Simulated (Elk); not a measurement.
## A metal with nuclear charge 57.00 (La)

Elk 11.2.3 (with local patches), all-electron APW+lo, PBE, scalar-relativistic bands, R·Kmax = 7.5, lmax = 8, energies extrapolated to zero smearing, Fermi–Dirac smearing of 0.082 eV, spheres of 2.60 bohr, meshes bcc 13×13×13, fcc 13×13×13, hcp 12×12×7; all structures at 37.33 Å³/atom, hcp at c/a = 1.62. For eight real non-magnetic metals such differences agreed with a second LAPW code within 2 meV/atom on the same meshes, but the meshes themselves leave up to 10 meV/atom. N(EF) comes from the interpolated density of states. The volume was set, not relaxed.

Problem. Which structure is lowest at this volume?

Solution. fcc, 24 meV/atom below hcp:

```
structure  E − E(bcc, no spin) (meV/atom)  N(EF), interpolated DOS (states/eV/atom)
      bcc                             0.0                                      2.50
      fcc                          -122.3                                      1.81
      hcp                           -97.8                                      1.97
```

Timing: 3 timed runs behind this took 13 to 31 s of wall time each, on one thread of Arm Neoverse V2. Launch command: `OMP_NUM_THREADS=1 elk`. The hosts were shared, so the times are rough.
